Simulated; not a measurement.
All numbers below come from an electronic-structure code, DFT PBE, scalar-relativistic, plane waves, PAW. All cells share a 420 eV cutoff and Γ-centred k meshes spaced about 0.3 Å⁻¹ or finer (0.25 for metals, 2π included). Collinear spin in cells that started with moments and kept them past the coarse steps, no spin elsewhere.

Temperature and zero-point effects are left out. All come from trial cells, and lower structures may exist.

Question: These unrelaxed guesses for Gd2ZrN3 are each relaxed within their symmetry. Order them by the energy at which they end, lowest first.
A.

Space group I4/mmm (No. 139). a = 3.585 Å, b = 3.585 Å, c = 15.210 Å, α = 90.00°, β = 90.00°, γ = 90.00°
| atom | site | symmetry | x | y | z |
| --- | --- | --- | --- | --- | --- |
| Gd | 4e | 4mm | 0.0000 | 0.0000 | 0.3333 |
| Zr | 2a | 4/mmm | 0.0000 | 0.0000 | 0.0000 |
| N | 4e | 4mm | 0.0000 | 0.0000 | 0.1667 |
| N | 2b | 4/mmm | 0.5000 | 0.5000 | 0.0000 |

B.

Space group Immm (No. 71). a = 3.585 Å, b = 5.070 Å, c = 10.755 Å, α = 90.00°, β = 90.00°, γ = 90.00°
```
atom  site  symmetry       x       y       z
  Gd    4i       mm2  0.0000  0.0000  0.6667
  Zr    2a       mmm  0.0000  0.0000  0.0000
   N    2d       mmm  0.0000  0.5000  0.0000
   N    4j       mm2  0.5000  0.0000  0.8333
```

C.

Space group P-3m1 (No. 164). a = 3.585 Å, b = 3.585 Å, c = 8.780 Å, α = 90.00°, β = 90.00°, γ = 120.00°
| atom | site | symmetry | x | y | z |
| --- | --- | --- | --- | --- | --- |
| Gd | 2d | 3m. | 0.6667 | 0.3333 | 0.6667 |
| Zr | 1a | -3m. | 0.0000 | 0.0000 | 0.0000 |
| N | 2d | 3m. | 0.3333 | 0.6667 | 0.8333 |
| N | 1b | -3m. | 0.0000 | 0.0000 | 0.5000 |

Answer: C (ends in P-3m1, 0 meV/atom), B (ends in Immm, 12 meV/atom), A (ends in I4/mmm, 40 meV/atom).

For metals, differences of a few meV/atom aren't resolved. The 4f shell of Gd is treated without a Hubbard U, which places its levels poorly. Another magnetic order may lie lower. With atoms moved at random, P-3m1 came back. Without a clear test, and held by symmetry: Immm and I4/mmm. Some candidate types were left out of the draw beforehand, so a known form may be missing.

Timing: 6 of the runs behind this (PBE cell relaxation; inputs of 6 atoms) took 14 s to 4.7 min of wall time each (median 44 s), on one thread of AMD EPYC 9R45 (Zen 5). Launch command: `dft run input.yaml --threads 1 --pin off --max-ram 2560MiB --backend cpu --events-out ev --progress --plain --runs-dir out`. The hosts were shared with other jobs. The program was a development build.
